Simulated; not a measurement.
## Mg started on a Ga site in wurtzite GaN, 96 atoms, charge −1

All numbers come from an electronic-structure code (PAW, plane waves, no spin–orbit coupling) at the single k point (¼, ¼, ¼) without its symmetry partners. The atoms were relaxed with PBEsol in a fixed cell; other functionals are single points on those atoms unless said otherwise. The valence top and gap of the host come from its small cell on a dense mesh, with the band extrema sought between the mesh points, lined up by the mean potential, PBEsol gap 1.87 eV, HSE06 (atoms relaxed with HSE06) gap 3.19 eV. The charge correction uses an assumed dielectric constant of 9.5.

Cell: a = 9.548 Å, b = 11.025 Å, c = 10.371 Å, α = 90.00°, β = 90.00°, γ = 90.00°.

Nearest atoms after relaxation, from the placed atom (for vacancies from the middle of the vacant sites): N at 2.03 Å, N at 2.03 Å, N at 2.03 Å, N at 2.05 Å, Ga at 3.16 Å, Ga at 3.16 Å, Ga at 3.16 Å, Ga at 3.17 Å.

Chemical potentials μ are those of reference phases of the elements at zero temperature by the same functional (the usual solids, diamond for C, grey Sn, and the molecules H2, N2, O2, F2, Cl2, Br2 and S8).

```
functional  E(defect) − E(host) − Σ nμ + q·E_VBM (eV)  monopole (eV)  alignment (eV)  formation energy at E_F = VBM (eV)  moment (μB)            wall time, shared host
    PBEsol                                       1.12           0.21            0.05                                1.38  0 (no spin)  22 s on NVIDIA H100 (relaxation)
```

**Question.** Estimate the formation energy and moment that HSE06 (atoms relaxed with HSE06) gives on these atoms.

**Answer.** 2.11 eV at E_F = VBM (1.85 eV before the monopole term 0.21 eV and the alignment 0.05 eV), moment 0 (no spin).

HSE06 (atoms relaxed with HSE06) one-electron levels near the gap (the ten most localised at most), from the host's valence top, not corrected for the charge's images:

| level (eV) | spin | filling | atoms sharing it | element of the atom with most weight |
| --- | --- | --- | --- | --- |
| -0.20 | both | 2.00 | 46.9 | spread |
| -0.11 | both | 2.00 | 44.3 | spread |

All elements are taken at their own reference at once; growth conditions shift these energies, within the limits that competing phases set.

One k point and a cell of this size can leave errors of several tenths of an eV in such numbers.
